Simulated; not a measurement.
This run works on a generated trial structure, not on a known crystal.

Input and command of a plane-wave DFT calculation:

```yaml
crystal:
  lattice:
    - [5.6378891469, -0.0354773983, -0.0733487105]
    - [-0.0354773983, 5.6843614543, -0.0228604836]
    - [-2.8673153514, -2.8450462705, 5.3602244832]
  atoms:
    - { symbol: Cd, position: [0.1070740499, 0.5310353383, 0.712280472] }
    - { symbol: Cd, position: [0.6116711479, 0.1368895215, 0.7264368283] }
    - { symbol: Cd, position: [0.4301098219, 0.4904363768, 0.3454838598] }
    - { symbol: Cd, position: [0.7902570691, 0.8361716916, 0.2059135186] }
    - { symbol: Te, position: [0.0205238735, -0.024631914, 1.0224770861] }
    - { symbol: O, position: [0.4975578795, 0.5050324283, 0.9755687479] }
    - { symbol: O, position: [0.2692027011, 0.7678697192, 0.4832865735] }
    - { symbol: O, position: [0.773603457, 0.2571968383, 0.5285529138] }
basis:
  ecutwfc: 420
kpoints:
  mp_grid: { grid: [4, 4, 4] }
hamiltonian:
  xc: pbe
scf:
  occupations: { method: gaussian, width: 0.2 }
  lower_state_search: "off"
output:
  forces: true
  stress: true
  eigenvalues: true
relax:
  adjacent_minimum: "off"
  f_tol: 0.025
  max_steps: 60
  cell: { stress_tol: 0.25 }
```

```bash
dft run input.yaml --threads 1 --pin off --max-ram 2560MiB --backend cpu --events-out ev --progress --plain --runs-dir out
```

Processor: Intel(R) Xeon(R) 6975P-C (Granite Rapids), 1 thread, on a host shared with other jobs.

Estimate time, memory and problem size.

About 2.7 min, peak memory 0.69 GiB. It solves 69 bands at 36 k points (after reduction by symmetry) with about 3193 plane waves (on the last cell), in 64 SCF iterations over 8 ionic steps.
